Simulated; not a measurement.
A trial cell of B₃As₄, before relaxation:

```cif
data_structure
_symmetry_space_group_name_H-M 'I-42m'
_symmetry_Int_Tables_number 121
_cell_length_a 4.8300
_cell_length_b 4.8300
_cell_length_c 9.6600
_cell_angle_alpha 90.000
_cell_angle_beta 90.000
_cell_angle_gamma 90.000
_cell_volume 225.36
loop_
_atom_site_label
_atom_site_type_symbol
_atom_site_symmetry_multiplicity
_atom_site_Wyckoff_symbol
_atom_site_fract_x
_atom_site_fract_y
_atom_site_fract_z
_atom_site_occupancy
B1 B 4 d 0.00000 0.50000 0.25000 1
B2 B 2 b 0.50000 0.50000 0.00000 1
As1 As 8 i 0.74500 0.74500 0.37000 1
```

Method: DFT PBE, scalar-relativistic, plane waves, PAW. Cutoff 420 eV, Gaussian smearing, Γ-centred meshes. Cell and atoms relax first on a coarse mesh, the cell is then made exact in the group found at 0.06 to 0.08 Å, and last on a converged mesh; the steps can't lower the symmetry of their start. No spin polarisation.

A guess keeps its type if space group and coordination stay and the shape of the cell changes little (axis ratios within about 15 %, angles within 6°); the volume may change.

**Question.** Does this structure survive the relaxation?

**Answer.** It keeps its type. The symmetry stays I-42m (No. 121). The volume per atom shrinks by 2.4 %, from 16.1 to 15.7 Å³. The shortest distance stays 2.06 Å (B–As). The ratio c/a of the conventional cell changes by a factor of 1.06. Counting neighbours within 15 % of an atom's shortest distance, the start has As 3, B 4 and the end As 3, B 4.

The last run used a 10×10×10 mesh for its 7-atom cell and Gaussian smearing of 0.10 eV. An odd number of electrons in the primitive cell allows no gap without spin; a larger cell or a magnetic state could open one. The cell is a metal run without spin; a magnetic state may lie lower. Symmetry constrained the relaxation, so the result can be a saddle point. Another cell of the same search, in P-43m, lies 20 meV/atom lower, so this cell isn't the stable form at this level.

Time and hardware: 3 of the runs behind this (PBE cell relaxation; inputs of 7 atoms) took 41 s to 4 min of wall time each, on one thread of Arm Neoverse V1. Launch command: `dft run input.yaml --threads 1 --pin off --max-ram 2560MiB --backend cpu --events-out ev --progress --plain --runs-dir out`. The hosts were shared, and the program was a development build.
